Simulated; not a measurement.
Theory: DFT PBE, scalar-relativistic, plane waves, PAW. Cutoff 420 eV, Γ-centred meshes of about 0.25 Å⁻¹ or finer for metals and 0.3 Å⁻¹ for insulators (2π included), Gaussian smearing. No spin polarisation.

All energies are static (0 K, no zero-point motion).

Two relaxed structures of Mg4Ge3N:

A.

```
Mg Ge N
1.0
     3.15962    0.00000    0.00000
    -1.57981    2.73631    0.00000
     0.00000    0.00000   15.96599
Mg Ge N
4 3 1
Direct
  0.00000 0.00000 0.07581
  0.00000 0.00000 0.63904
  0.00000 0.00000 0.36096
  0.00000 0.00000 0.92419
  0.66667 0.33333 0.50000
  0.33333 0.66667 0.22430
  0.33333 0.66667 0.77570
  0.66667 0.33333 0.00000
```

B.

```
Mg Ge N
1.0
     3.15855    0.00000    0.00000
    -1.57927    2.73538    0.00000
     0.00000    0.00000   31.95292
Mg Ge N
8 6 2
Direct
  0.00000 0.00000 0.78790
  0.00000 0.00000 0.71210
  0.66667 0.33333 0.93048
  0.33333 0.66667 0.06952
  0.00000 0.00000 0.28790
  0.00000 0.00000 0.21210
  0.66667 0.33333 0.56952
  0.33333 0.66667 0.43048
  0.33333 0.66667 0.63786
  0.33333 0.66667 0.86214
  0.00000 0.00000 0.00000
  0.66667 0.33333 0.13786
  0.66667 0.33333 0.36214
  0.00000 0.00000 0.50000
  0.66667 0.33333 0.75000
  0.33333 0.66667 0.25000
```

Task: Which form is favoured at zero pressure, and by what margin per atom?

Result: They are level within the accuracy (3 meV/atom apart, with A the lower in these runs). A has space group P-6m2 (No. 187), 17.3 Å³/atom and no gap on its mesh; B has space group P6_3/mmc (No. 194), 17.3 Å³/atom and no gap. Counting Ge or N atoms around Mg (for each partner element, those within 1.25 times its shortest distance or 1.15 times the sum of covalent radii, where it is the nearest in units of that sum or under 1.3), A and B both have Mg 6. Both come from trial cells of a structure search, whose lowest cell (P-3m1, 17.5 Å³/atom) lies 94 meV/atom below the lower of the two.

For metals, differences of a few meV/atom aren't resolved. Cells relaxed within their symmetry can be saddle points. Some types were kept out of the candidates beforehand, so the set may lack a known form.

Time and hardware: 3 of the runs behind this (PBE cell relaxation; inputs of 8 to 16 atoms) needed 70 s to 2.2 min of wall time each, on one thread of Intel Xeon Platinum 8488C (Sapphire Rapids). Launch command: `dft run input.yaml --threads 1 --pin off --max-ram 2560MiB --backend cpu --events-out ev --progress --plain --runs-dir out`. The hosts were shared, and the program was a development build.
